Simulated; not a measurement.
# MgO2: before and after

Theory: DFT PBE, scalar-relativistic, plane waves, PAW. Settings: cutoff 420 eV, Γ-centred meshes no coarser than 0.19 Å⁻¹ for metals and 0.3 Å⁻¹ for insulators (2π included), Gaussian smearing.

The start was the anti-cuprite type (Pn-3m, No. 224), relaxed within its symmetry. A cell of 6 atoms (1 times the primitive one) was then disturbed at random, relaxed without symmetry and relaxed once more on a fine mesh. For metals, differences of a few meV/atom aren't resolved.

Before:

```cif
data_structure
_symmetry_space_group_name_H-M 'Pn-3m:1'
_symmetry_Int_Tables_number 224
_cell_length_a 4.4949
_cell_length_b 4.4949
_cell_length_c 4.4949
_cell_angle_alpha 90.000
_cell_angle_beta 90.000
_cell_angle_gamma 90.000
_cell_volume 90.82
loop_
_atom_site_label
_atom_site_type_symbol
_atom_site_symmetry_multiplicity
_atom_site_Wyckoff_symbol
_atom_site_fract_x
_atom_site_fract_y
_atom_site_fract_z
_atom_site_occupancy
Mg1 Mg 2 a 0.00000 0.00000 0.00000 1
O1 O 4 b 0.25000 0.25000 0.25000 1
```

After:

```cif
data_structure
_symmetry_space_group_name_H-M 'Aem2'
_symmetry_Int_Tables_number 39
_cell_length_a 3.4521
_cell_length_b 7.4052
_cell_length_c 6.1691
_cell_angle_alpha 90.000
_cell_angle_beta 90.000
_cell_angle_gamma 90.000
_cell_volume 157.71
loop_
_atom_site_label
_atom_site_type_symbol
_atom_site_symmetry_multiplicity
_atom_site_Wyckoff_symbol
_atom_site_fract_x
_atom_site_fract_y
_atom_site_fract_z
_atom_site_occupancy
Mg1 Mg 4 c 0.73126 0.25000 0.27872 1
O1 O 4 b 0.50000 0.00000 0.76833 1
O2 O 4 c 0.78524 0.75000 0.45244 1
```

Question: Is this a distortion of the same structure or a reconstruction, and what lowers the energy?

Answer: A reconstruction, from Pn-3m (No. 224) to Aem2 (No. 39). Each Mg has on average 5 O contacts in place of 4, longer on average (1.95 → 2.02 Å).

Question: What does it gain?

Answer: 182 meV/atom, with the volume going from 15.14 to 13.14 Å³/atom. Against the elements the energy goes from -0.83 to -1.01 eV/atom.

Cost: 4 runs of about 23 core-minutes in all, on Arm Neoverse V2 (shared hosts).